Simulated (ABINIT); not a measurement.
# Mg2SO (P1) in ABINIT: single point with PBE

Aim: the single point of Mg2SO with PBE.

All numbers are computed with ABINIT 10.8.3 (patched build); they aren't measurements. Logs are shortened: lines on timing, memory, paths and dates and some standing lists are left out, and cuts for length are marked. The log counts tension as positive stress, the text compression.

## (1) The cell of the first run

The typed cell holds 4 atoms: a = 4.479 Å, b = 4.479 Å, c = 4.364 Å, α = 90.00°, β = 90.00°, γ = 120.00°.

The cell was built by a generator and needn't be a form met in nature.

## (2) Single point, PBE (atoms moved at random)

run.abi

```
pp_dirpath "./"
pseudos "Mg.upf, S.upf, O.upf"

acell 3*1.0 Angstrom
rprim
     4.4790500000     0.0000000000     0.0000000000
    -2.2395200000     3.8789700000     0.0000000000
     0.0000000000     0.0000000000     4.3643000000
ntypat 3
znucl 12 16 8
natom 4
typat 1 1 2 3
xred
     0.3161090000     0.6407510000    -0.0419830000
     0.7071910000     0.3921040000     0.0207750000
     0.0172390000     0.0052820000     0.5141280000
     0.0146240000     0.0281030000    -0.0117480000
chkprim 0
chksymtnons 0
tolsym 1.0e-6

ecut 42.0

kptopt 1
ngkpt 5 5 4
nshiftk 1
shiftk 0.0 0.0 0.0

ixc 11

nband 20
occopt 3
tsmear 0.05 eV

nstep 100
tolvrs 1.0e-10

iomode 3
prtwf 0
prtden 0
prteig 0
prtebands 0
```

Potentials or basis: PseudoDojo NC SR PBE v0.5 stringent.

Command:

```bash
$ abinit run.abi > log 2>&1
```

run.abo:

```text
.Version 10.8.3 of ABINIT
 Symmetries : space group P1 (#  1); Bravais aP (primitive triclinic)
================================================================================
 Values of the parameters that define the memory need of the present run
     intxc =       0    ionmov =       0      iscf =       7    lmnmax =       6
     lnmax =       6     mgfft =      50  mpssoang =       3    mqgrid =    3001
     natom =       4  nloc_mem =       1    nspden =       1   nspinor =       1
    nsppol =       1      nsym =       1    n1xccc =    2501    ntypat =       3
    occopt =       3   xclevel =       2
       mpw =        6670          nfft =      125000          nkpt =          51
================================================================================
================================================================================

--------------------------------------------------------------------------------
------------- Echo of variables that govern the present computation ------------
--------------------------------------------------------------------------------
 -outvars: echo values of preprocessed input variables --------
            acell      1.8897261259E+00  1.8897261259E+00  1.8897261259E+00 Bohr
              amu      2.43050000E+01  3.20660000E+01  1.59994000E+01
          chkprim           0
      chksymtnons           0
             ecut      4.20000000E+01 Hartree
                       outvar_i_n : Printing only first  50 k-points.
              ixc          11
                       outvar_i_n : Printing only first  50 k-points.
         kptrlatt        5    0    0      0    5    0      0    0    4
          kptrlen      3.29893269E+01
            natom           4
            nband          20
            ngfft          50      50      50
             nkpt          51
            nstep         100
             nsym           1
           ntypat           3
                       prtocc : prtvol=0, do not print more k-points.
           occopt           3
           prtden           0
        prtebands           0
           prteig           0
            prtwf           0
            rprim      4.4790500000E+00  0.0000000000E+00  0.0000000000E+00
                      -2.2395200000E+00  3.8789700000E+00  0.0000000000E+00
                       0.0000000000E+00  0.0000000000E+00  4.3643000000E+00
          spgroup           1
           tolsym      1.00000000E-06
           tolvrs      1.00000000E-10
           tsmear      1.83746611E-03 Hartree
            typat      1  1  2  3
                       outvars : Printing only first  50 k-points.
           xangst     -1.9106663070E-02  2.4854539065E+00 -1.8322640690E-01
                       2.2894190985E+00  1.5209596529E+00  9.0668332500E-02
                       6.5385198310E-02  2.0488719540E-02  2.2438088304E+00
                       2.5643966400E-03  1.0901069391E-01 -5.1271796400E-02
            xcart     -3.6106360382E-02  4.6968271818E+00 -3.4624772808E-01
                       4.3263750835E+00  2.8741971925E+00  1.7133831672E-01
                       1.2356011749E-01  3.8718068601E-02  4.2401841683E+00
                       4.8460073278E-03  2.0600035629E-01 -9.6889653179E-02
             xred      3.1610900000E-01  6.4075100000E-01 -4.1983000000E-02
                       7.0719100000E-01  3.9210400000E-01  2.0775000000E-02
                       1.7239000000E-02  5.2820000000E-03  5.1412800000E-01
                       1.4624000000E-02  2.8103000000E-02 -1.1748000000E-02
            znucl       12.00000   16.00000    8.00000

================================================================================

 chkinp: Checking input parameters for consistency.

================================================================================
== DATASET  1 ==================================================================

--- !DatasetInfo
iteration_state: {dtset: 1, }
dimensions: {natom: 4, nkpt: 51, mband: 20, nsppol: 1, nspinor: 1, nspden: 1, mpw: 6670, }
cutoff_energies: {ecut:  42.0, pawecutdg:  -1.0, }
electrons: {nelect:   3.20000000E+01, charge:   0.00000000E+00, occopt:   3.00000000E+00, tsmear:   1.83746611E-03, }
meta: {optdriver: 0, ionmov: 0, optcell: 0, iscf: 7, paral_kgb: 0, }
...

 Exchange-correlation functional for the present dataset will be:
  GGA: Perdew-Burke-Ernzerhof functional - ixc=11
  J.P.Perdew, K.Burke, M.Ernzerhof, PRL 77, 3865 (1996)

 Real(R)+Recip(G) space primitive vectors, cartesian coordinates (Bohr,Bohr^-1):
 R(1)=  8.4641778  0.0000000  0.0000000  G(1)=  0.1181450  0.0682109  0.0000000
 R(2)= -4.2320795  7.3301910  0.0000000  G(2)=  0.0000000  0.1364221  0.0000000
[... 60 lines left out ...]
lattice_lengths: [   8.46418,    8.46417,    8.24733, ]
lattice_angles: [ 90.000,  90.000, 120.000, ] # degrees, (23, 13, 12)
lattice_volume:   5.1169778E+02
convergence: {deltae: -3.809E-12, res2:  1.576E-11, residm:  2.565E-04, diffor: null, }
etotal    :  -1.46284797E+02
entropy   :   0.00000000E+00
fermie    :   1.59164422E-01
cartesian_stress_tensor: # hartree/bohr^3
- [ -2.92244154E-04,  -6.46640532E-05,   1.54592362E-05, ]
- [ -6.46640532E-05,   1.95437015E-04,   1.93616833E-05, ]
- [  1.54592362E-05,   1.93616833E-05,   8.17457460E-06, ]
pressure_GPa:   8.6922E-01
xred      :
- [  3.1611E-01,   6.4075E-01,  -4.1983E-02, Mg]
- [  7.0719E-01,   3.9210E-01,   2.0775E-02, Mg]
- [  1.7239E-02,   5.2820E-03,   5.1413E-01,  S]
- [  1.4624E-02,   2.8103E-02,  -1.1748E-02,  O]
cartesian_forces: # hartree/bohr
- [  1.32591691E-02,   1.93473216E-02,  -1.63950547E-02, ]
- [ -1.27026092E-02,  -2.14349443E-02,   1.45863041E-02, ]
- [  1.90449943E-03,  -2.21432649E-03,   4.35368103E-03, ]
- [ -2.46105932E-03,   4.30194924E-03,  -2.54493041E-03, ]
force_length_stats: {min:   5.24260416E-03, max:   2.88716710E-02, mean:   1.70756176E-02, }
...

 Integrated electronic density in atomic spheres:
 ------------------------------------------------
 Atom  Sphere_radius  Integrated_density
    1        2.00000          8.30435391
    2        2.00000          8.30073056
    3        2.00000          3.73345575
    4        2.00000          5.94919922
================================================================================

 ----iterations are completed or convergence reached----

 Mean square residual over all n,k,spin=   73.978E-08; max=  25.647E-05
 reduced coordinates (array xred) for    4 atoms
       0.316109000000      0.640751000000     -0.041983000000
       0.707191000000      0.392104000000      0.020775000000
       0.017239000000      0.005282000000      0.514128000000
       0.014624000000      0.028103000000     -0.011748000000
 rms dE/dt=  8.1504E-02; max dE/dt=  1.3510E-01; dE/dt below (all hartree)
    1      -0.112617978170     -0.085403729671      0.135104916104
    2       0.107127128917      0.103665758766     -0.120408627705
    3      -0.016510035470      0.024593403903     -0.036016790641
    4       0.020440829955     -0.041647532988      0.020878346391

 cartesian coordinates (angstrom) at end:
    1     -0.01910666307000     2.48545390647000    -0.18322640690000
    2      2.28941909847000     1.52095965288000     0.09066833250000
    3      0.06538519831000     0.02048871954000     2.24380883040000
    4      0.00256439664000     0.10901069391000    -0.05127179640000

 cartesian forces (hartree/bohr) at end:
    1      0.01325916906204     0.01934732158917    -0.01639505472461
    2     -0.01270260917193    -0.02143494434239     0.01458630411163
    3      0.00190449942699    -0.00221432649109     0.00435368102659
    4     -0.00246105931710     0.00430194924432    -0.00254493041361
 frms,max,avg= 1.1940899E-02 2.1434944E-02   4.608E-05 -1.459E-05  1.340E-05 h/b

 cartesian forces (eV/Angstrom) at end:
    1      0.68181388665075     0.99487927691896    -0.84306761089848
    2     -0.65319442640743    -1.10222915507338     0.75005791476717
    3      0.09793329810971    -0.11386524631684     0.22387527967130
    4     -0.12655275835303     0.22121512447127    -0.13086558353999
 frms,max,avg= 6.1402570E-01 1.1022292E+00   2.369E-03 -7.504E-04  6.892E-04 e/A
 length scales=  1.889726125908  1.889726125908  1.889726125908 bohr
              =  1.000000000000  1.000000000000  1.000000000000 angstroms
 Fermi (or HOMO) energy (hartree) =   0.15916   Average Vxc (hartree)=  -0.33354
 Eigenvalues (hartree) for nkpt=  51  k points:
 kpt#   1, nband= 20, wtk=  0.01000, kpt=  0.0000  0.0000  0.0000 (reduced coord)
  -2.68933   -2.68756   -1.47282   -1.46751   -1.46701   -1.46587   -1.46554   -1.46517
  -0.55351   -0.27976   -0.10738   -0.04184   -0.02820    0.02242    0.11133    0.11699
   0.21201    0.23413    0.24145    0.33577
      occupation numbers for kpt#   1
   2.00000    2.00000    2.00000    2.00000    2.00000    2.00000    2.00000    2.00000
   2.00000    2.00000    2.00000    2.00000    2.00000    2.00000    2.00000    2.00000
   0.00000    0.00000    0.00000    0.00000
 prteigrs : prtvol=0 or 1, do not print more k-points.

--- !EnergyTerms
iteration_state     : {dtset: 1, }
comment             : Components of total free energy in Hartree
kinetic             :  8.23948312256710E+01
hartree             :  5.41685854423296E+01
xc                  : -2.30756105800287E+01
Ewald energy        : -6.94112718348130E+01
psp_core            :  2.10559986063349E+00
local_psp           : -1.55527508074673E+02
non_local_psp       : -3.69389727860116E+01
internal            : -1.46284346746893E+02
'-kT*entropy'       : -4.50701865259531E-04
total_energy        : -1.46284797448758E+02
total_energy_eV     : -3.98061212529324E+03
band_energy         : -2.98669042678524E+01
...

 Cartesian components of stress tensor (hartree/bohr^3)
  sigma(1 1)= -2.92244154E-04  sigma(3 2)=  1.93616833E-05
  sigma(2 2)=  1.95437015E-04  sigma(3 1)=  1.54592362E-05
  sigma(3 3)=  8.17457460E-06  sigma(2 1)= -6.46640532E-05

-Cartesian components of stress tensor (GPa)         [Pressure=  8.6922E-01 GPa]
- sigma(1 1)= -8.59811985E+00  sigma(3 2)=  5.69640389E-01
- sigma(2 2)=  5.74995550E+00  sigma(3 1)=  4.54826432E-01
- sigma(3 3)=  2.40504288E-01  sigma(2 1)= -1.90248213E+00

== END DATASET(S) ==============================================================
================================================================================

 -outvars: echo values of variables after computation  --------
            acell      1.8897261259E+00  1.8897261259E+00  1.8897261259E+00 Bohr
           etotal     -1.4628479745E+02
            fcart      1.3259169062E-02  1.9347321589E-02 -1.6395054725E-02
                      -1.2702609172E-02 -2.1434944342E-02  1.4586304112E-02
                       1.9044994270E-03 -2.2143264911E-03  4.3536810266E-03
                      -2.4610593171E-03  4.3019492443E-03 -2.5449304136E-03
            rprim      4.4790500000E+00  0.0000000000E+00  0.0000000000E+00
                      -2.2395200000E+00  3.8789700000E+00  0.0000000000E+00
                       0.0000000000E+00  0.0000000000E+00  4.3643000000E+00
           strten     -2.9224415353E-04  1.9543701511E-04  8.1745746021E-06
                       1.9361683292E-05  1.5459236192E-05 -6.4664053186E-05
           xangst     -1.9106663070E-02  2.4854539065E+00 -1.8322640690E-01
                       2.2894190985E+00  1.5209596529E+00  9.0668332500E-02
                       6.5385198310E-02  2.0488719540E-02  2.2438088304E+00
                       2.5643966400E-03  1.0901069391E-01 -5.1271796400E-02
             xred      3.1610900000E-01  6.4075100000E-01 -4.1983000000E-02
                       7.0719100000E-01  3.9210400000E-01  2.0775000000E-02
                       1.7239000000E-02  5.2820000000E-03  5.1412800000E-01
                       1.4624000000E-02  2.8103000000E-02 -1.1748000000E-02
 Calculation completed.
```

Wall time 5.1 min (1 thread of Arm Neoverse V1, shared host); peak memory 0.19 GiB.

Results:

```
Free energy                                           : -3980.6121 eV
Pressure                                              : 0.9 GPa
Largest force                                         : 1.485 eV/Å
Band gap on the k mesh                                : none (metal or under the smearing width)
Valence electrons inside the program's atomic spheres : Mg 8.30; S 3.73; O 5.95
```

Forces in eV/Å, atoms in the order of the input:
```
Mg   0.682  0.995 -0.843
Mg  -0.653 -1.102  0.750
S    0.098 -0.114  0.224
O   -0.127  0.221 -0.131
```

Stress tensor (GPa, compression positive):
```
 8.60  1.90 -0.45
 1.90 -5.75 -0.57
-0.45 -0.57 -0.24
```

Levels at points of the mesh, in eV from the Fermi level:
| k point | band 13 | band 14 | band 15 | band 16 | band 17 | band 18 | band 19 | band 20 |
| --- | --- | --- | --- | --- | --- | --- | --- | --- |
| (0.00, 0.00, 0.00) | -5.10 | -3.72 | -1.30 | -1.15 | 1.44 | 2.04 | 2.24 | 4.81 |
| (0.00, 0.00, 0.50) | -3.85 | -3.35 | -2.24 | -2.09 | -0.04 | 0.14 | 2.14 | 3.06 |
